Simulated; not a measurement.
Trial structure of TaSe₂, not yet relaxed:

```cif
data_structure
_symmetry_space_group_name_H-M 'P-6m2'
_symmetry_Int_Tables_number 187
_cell_length_a 3.5147
_cell_length_b 3.5147
_cell_length_c 6.5817
_cell_angle_alpha 90.000
_cell_angle_beta 90.000
_cell_angle_gamma 120.000
_cell_volume 70.41
loop_
_atom_site_label
_atom_site_type_symbol
_atom_site_symmetry_multiplicity
_atom_site_Wyckoff_symbol
_atom_site_fract_x
_atom_site_fract_y
_atom_site_fract_z
_atom_site_occupancy
Ta1 Ta 1 a 0.00000 0.00000 0.00000 1
Se1 Se 2 i 0.66667 0.33333 0.26070 1
```

Theory: DFT PBE+D3(BJ), scalar-relativistic, plane waves, PAW. Settings: cutoff 420 eV, Γ-centred mesh 6×6×4 on the computed 3-atom cell, Gaussian smearing of 0.10 eV; no spin polarisation.

Formation energies are uncorrected and refer to the elements' standard structures at the same level.

Task: How far from equilibrium is it?

Result: The pressure is -6.3 GPa (the mean over three directions, positive in compression), the largest force is 1.10 eV/Å, and the energy is −0.72 eV/atom against the elements. The shortest distance is 2.66 Å.

Task: Is it a good guess?

Result: A good one: relaxing gains under 0.1 eV/atom (the start's value is from the coarse mesh, so the gain is rough) in 10 ionic steps and ends at −0.77 eV/atom on the finer mesh. The symmetry stays P-6m2 (No. 187). The volume per atom shrinks by 1.5 %, from 23.5 to 23.1 Å³. The shortest distance goes from 2.66 Å (Ta–Se) to 2.60 Å (Ta–Se). Conventional cell: a = 3.424 Å, c = 6.829 Å. Ta has 6 Se at 2.60 Å; Se has 3 Ta at 2.60 Å.

The last run used a 15×15×8 mesh (in the run's order of axes) for its 3-atom cell and Gaussian smearing of 0.10 eV. Spin–orbit coupling, which can matter for Ta, is left out. An odd number of electrons in the primitive cell allows no gap without spin; a larger cell or a magnetic state could open one. The cell is a metal run without spin; a magnetic state may lie lower. The relaxation can't lower the symmetry of the start, and the grade says only how near the guess is to its own end. Symmetry constrained the relaxation, so the result can be a saddle point.

Wall time of the runs with 3 atoms in the input, where recorded: PBE+D3(BJ) single point, 3.1 s; PBE+D3(BJ) cell relaxation (2 runs), 25 to 89 s each. They ran on one thread of Arm Neoverse V2. Launch command: `dft run input.yaml --threads 1 --pin off --max-ram 2048MiB --backend cpu --events-out ev --progress --plain --runs-dir out`. Each time covers all that its run computed. The hosts were shared, and the program was a development build.
